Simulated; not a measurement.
# FeF3 (ReO3 type): a single-point run

Aim: a sound single-point run of FeF3 (ReO3 type). The structure is shown as the input types it.

Program: an electronic-structure code. Level of theory: DFT PBE+U, scalar-relativistic, plane waves, PAW. These are calculated values, not measurements.

4 further runs of the same task are left out: 2 that didn't finish, 2 set aside as unsound or not needed. Runs told in other sessions of the task aren't counted.

## 1. The structure to begin with

The structure is cubic, space group Pm-3m (No. 221). Conventional cell: a = 3.905 Å, b = 3.905 Å, c = 3.905 Å, α = 90.00°, β = 90.00°, γ = 90.00°. Fe (site symmetry m-3m) is surrounded by 6 F at 1.95 Å. Around F (site symmetry 4/mmm) lie 2 Fe at 1.95 Å.

Structure file:

```cif
data_structure
_symmetry_space_group_name_H-M 'Pm-3m'
_symmetry_Int_Tables_number 221
_cell_length_a 3.9054
_cell_length_b 3.9054
_cell_length_c 3.9054
_cell_angle_alpha 90.000
_cell_angle_beta 90.000
_cell_angle_gamma 90.000
_cell_volume 59.57
loop_
_atom_site_label
_atom_site_type_symbol
_atom_site_symmetry_multiplicity
_atom_site_Wyckoff_symbol
_atom_site_fract_x
_atom_site_fract_y
_atom_site_fract_z
_atom_site_occupancy
Fe1 Fe 1 a 0.00000 0.00000 0.00000 1
F1 F 3 d 0.50000 0.00000 0.00000 1
```

## 2. Running it

Input file input.yaml:

```yaml
crystal:
  lattice:
    - [3.9054059157, 0.0, 3.9054059157]
    - [0.0, 3.9054059157, 3.9054059157]
    - [0.0, 0.0, 7.8108118314]
  atoms:
    - { symbol: Fe, position: [0.0, 0.0, 0.0], spin: 5.0 }
    - { symbol: F, position: [0.5, 0.0, 0.75] }
    - { symbol: F, position: [0.0, 0.0, 0.25] }
    - { symbol: F, position: [0.0, 0.5, 0.75] }
    - { symbol: Fe, position: [0.0, 0.0, 0.5], spin: -5.0 }
    - { symbol: F, position: [0.5, 0.0, 0.25] }
    - { symbol: F, position: [0.0, 0.0, 0.75] }
    - { symbol: F, position: [0.0, 0.5, 0.25] }
basis:
  ecutwfc: 420
  ecutrho_ratio: 1
kpoints:
  mp_grid: { grid: [6, 6, 3] }
hamiltonian:
  xc: pbe
  hubbard: { sites: [{ species: Fe, l: d, u_eff: 4.0 }] }
scf:
  occupations: { method: gaussian, width: 0.05 }
  max_iter: 80
output:
  forces: true
  stress: true
magnetization:
  spin_polarized: true
```

Started as:

```sh
$ dft run input.yaml --threads 2 --pin off --max-ram 2662MiB --backend cpu --events-out ev --progress --plain --runs-dir out
```

Q: Will this input give a usable result? If not, why, and what should change?

This run ends as converged, with warnings (cutoff below recommended, given moment on shells). Its log warns: «basis.ecutrho_ratio = 1 (ecutrho = 420 eV) is below the records' recommended 1680 eV»

Look at the input: basis.ecutrho_ratio is 1. The grid or cutoff for the density and potential is too coarse for the wavefunction basis: a density holds Fourier components up to twice the waves' wavevector.

Run again and compare: set basis.ecutrho_ratio to 4.

Time and hardware: of two timed runs behind this (inputs of 8 atoms), the shorter needed 5.3 s of wall time and the longer 65 s, on 2 threads of Arm Neoverse V2. The hosts were shared, and the program was a development build.
